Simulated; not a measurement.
input.yaml

```yaml
crystal:
  lattice:
    - [0.0, 2.1424563001, 2.1424563001]
    - [2.1424563001, 0.0, 2.1424563001]
    - [2.1424563001, 2.1424563001, 0.0]
  atoms:
    - { symbol: Ta, position: [0.0, 0.0, 0.0] }
hamiltonian:
  xc: pbesol
  pseudopotentials:
    kind: paw
    paw:
      Ta: "pseudopotentials/Ta.paw"
basis:
  ecutwfc: 420
  fft_grid_basis: typed
kpoints:
  mp_grid: { grid: [21, 21, 21], shift: [0, 0, 0] }
magnetization:
  spin_polarized: false
scf:
  occupations: { method: fermi_dirac, width: 0.1 }
output:
  stress: true
```

Terminal output

```
Warning: the record states the generating functional pbe (its physics header spells it `PBE`), which answers neither for hamiltonian.xc's functional nor for the pbesol family's — results may be inconsistent (PPs are generated against a specific XC)
Engine: dft, aarch64-unknown-linux-gnu
Pseudopotentials: kind: paw
Pseudopotential: Ta, paw, valence charge 13, recommended cutoff 420 eV (normal) 
Functional definition: PBEsol
  exchange = pbesol_x
  correlation = pbesol_c
Crystal: 1 atoms, lattice volume = 19.668 Å³
Basis set: ecut = 420 eV, 387 PW (Γ)
Bands: 11, of which v1, the nominal top of the filled ones, is band 7 counted from 1 (6 counted from 0)
Symmetry: 48 space group operations
Space group: Fm-3m (ITA 225), of the structure as read, at distance tolerance 2.7e-5 Å
k-points: 286 of 9261
Non-local potential: Ta, projectors of the file, l = 0: 3, l = 1: 2, l = 2: 2, l = 3: 1
PAW form: soft (Blöchl's): semilocal exchange-correlation on the pseudo side does not see the compensation charge
PAW frozen core: Ta, regenerated for the run's functional, and the local potential with it (the file was generated under x = pbe(κ = 0.804, μ = 0.2195149727645171), c = pbe(β = 0.06672455060314922))
PAW one-centre angular grid: Ta, 590 points (default); XC on 64 Gauss nodes
Initial density: superposition of atomic densities (neutral atoms: chi_scale 0, normalization atom), corrected by the library's trained network
Initial wavefunctions: pseudopotential atomic-orbital guess
Functional: x = pbesol(κ = 0.804, μ = 0.12345679012345678), c = pbesol(β = 0.046)
SCF iter   1: F=—  HF=-9806.189009 eV  |F-HF|=—  |Δ(HF+E_count)|=         —  Δρ=2.70e-3  dr2=6.60e-4  ethr=1.77e-3  ⟨swp⟩=5.2  Hψ=17633  notcnv=0
SCF iter   2: F=—  HF=-9806.188927 eV  |F-HF|=—  |Δ(HF+E_count)|=   8.26e-5  Δρ=1.66e-3  dr2=2.52e-4  ethr=5.08e-6  ⟨swp⟩=2.4  Hψ=6904  notcnv=0
SCF iter   3: F=—  HF=-9806.188964 eV  |F-HF|=—  |Δ(HF+E_count)|=   3.72e-5  Δρ=3.34e-4  dr2=6.85e-6  ethr=1.94e-6  ⟨swp⟩=2.3  Hψ=4087  notcnv=0
SCF iter   4: F=—  HF=-9806.188960 eV  |F-HF|=—  |Δ(HF+E_count)|=   4.01e-6  Δρ=1.22e-4  dr2=8.78e-7  ethr=5.27e-8  ⟨swp⟩=1.6  Hψ=3895  notcnv=0
iter 5 did not close the SCF: its close was put off for the readings that it lacked (scf_convergence_deferred on its scf_iter line)
SCF iter   5: F=-9806.188959 eV  HF=-9806.188960 eV  |F-HF|=2.35e-8  |Δ(HF+E_count)|=   2.84e-7  Δρ=2.78e-5  dr2=5.12e-8  ethr=6.75e-9  ⟨swp⟩=2.1  Hψ=4582  notcnv=0
SCF iter   6: F=-9806.188959 eV  HF=-9806.188959 eV  |F-HF|=1.27e-9  |Δ(HF+E_count)|=   1.89e-8  Δρ=6.54e-6  dr2=2.69e-9  ethr=3.94e-10  ⟨swp⟩=2.6  Hψ=9814  notcnv=0
SCF 1 converged in 6 iterations: F = -9806.188959 eV  dr2 = 2.69e-9
SCF converged after 6 iterations
Free energy (F): -9806.188959 eV
Harris-Foulkes:  -9806.188959 eV  (|F-HF|=1.27e-9)
Internal energy: -9806.146134 eV  (E = F + TS)
E sigma→0 (E₀):  -9806.167547 eV
Entropy (-TS):   -0.042825 eV (-42.825 meV/atom)
Fermi energy:    17.041145 eV
--- Per-component energies (eV) ---
  E_band       = -129.463306
  E_kinetic    = 363.000715
  E_local      = -599.917925  (includes V_loc(G=0)·N_el)
  E_nonlocal   = 16.360721
  E_hartree    = 203.800785
  E_xc         = -215.752800
  E_vxc        = -202.192163  (∫ρ·V_xc dr)
  E_paw        = -8271.905877  (= ΣΔE_a)
  E_vpaw       = -114.316374  (= ΣTr[D̂ρ^β])
  E_aug_tail   = 0.000133  (compensation charges beyond the density's cutoff)
  E_ewald      = -1301.945534
  E_core_change = 0.213646  (= ΣΔE_core)
  E_smearing   = -0.042825  (= −TS)
  E_closure    = 0.000000  (closes the sum)
  Σ components = -9806.188959   (vs F -9806.188959, Δ=0.00e0)
--- Stress (GPa, compression-positive) ---
      -13.390854       0.000000      -0.000000
       -0.000000     -13.390854       0.000000
        0.000000       0.000000     -13.390854
  P = ⅓ Tr σ = -13.3909 GPa (-133.909 kbar)
```

Cost: the PBEsol equation of state behind this took 3 s on 2 threads (processor not recorded). The program was a development build.
